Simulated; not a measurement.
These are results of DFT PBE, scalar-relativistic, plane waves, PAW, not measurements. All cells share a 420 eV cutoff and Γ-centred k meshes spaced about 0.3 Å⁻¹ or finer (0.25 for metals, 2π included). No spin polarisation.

Relaxed structures of Zr2ZnAs2, with energies over the first row. Coordination counts As atoms around Zn and Zr (those within 1.25 times the shortest such distance or 1.15 times the sum of covalent radii; the shortest distance is added where it is long for a bond).

```csv
#,form,sites,V (Å³/atom),coordination,ΔE (meV/atom)
1,Ibam,Zr 8j; Zn 4a; As 8j,21.3,"Zr 5, Zn 4 from 3.2 Å",0
2,I4/mmm,Zr 4e; Zn 2a; As 4e,24.0,"Zr 5, Zn 2",71
```

A further structure, relaxed alike:

```
CELL_PARAMETERS angstrom
4.74293 0.00000 0.00000
-2.37147 4.10750 0.00000
0.00000 0.00000 5.41702
ATOMIC_POSITIONS crystal
Zr 0.33333 0.66667 0.75832
Zr 0.66667 0.33333 0.24168
Zn 0.00000 0.00000 0.00000
As 0.33333 0.66667 0.26217
As 0.66667 0.33333 0.73783
```

Task: Place it among the others.

Result: It is the highest, 86 meV/atom above row 1, with space group P-3m1 (No. 164) and 21.1 Å³/atom. Counting As atoms around Zn and Zr, this cell has Zr 5, Zn 6 from 3.1 Å and row 1 has Zr 5, Zn 4 from 3.2 Å. Zr is surrounded by 5 As at 2.69–2.74 Å and 3 Zn at 3.04 Å; Zn has 6 Zr at 3.04 Å and 6 As at 3.08 Å; As has 5 Zr at 2.69–2.74 Å and 3 Zn at 3.08 Å.

For metals, differences of a few meV/atom aren't resolved. Trial moments fell under 0.15 μB along the way in Ibam, I4/mmm and P-3m1; another start might hold them. Cells relaxed within their symmetry can be saddle points.

Wall times with 5 to 10 atoms in the input, where recorded: PBE single point (3 runs), 61 s to 3 min each; PBE cell relaxation (3 runs), 1.8 to 22 min each. They ran on one thread of AMD EPYC (Zen 3). Launch command: `dft run input.yaml --threads 1 --pin off --max-ram 2560MiB --backend cpu --events-out ev --progress --plain --runs-dir out`. The times give a sense of scale, and aren't a controlled comparison. The hosts were shared, so the times are rough. The program was a development build.
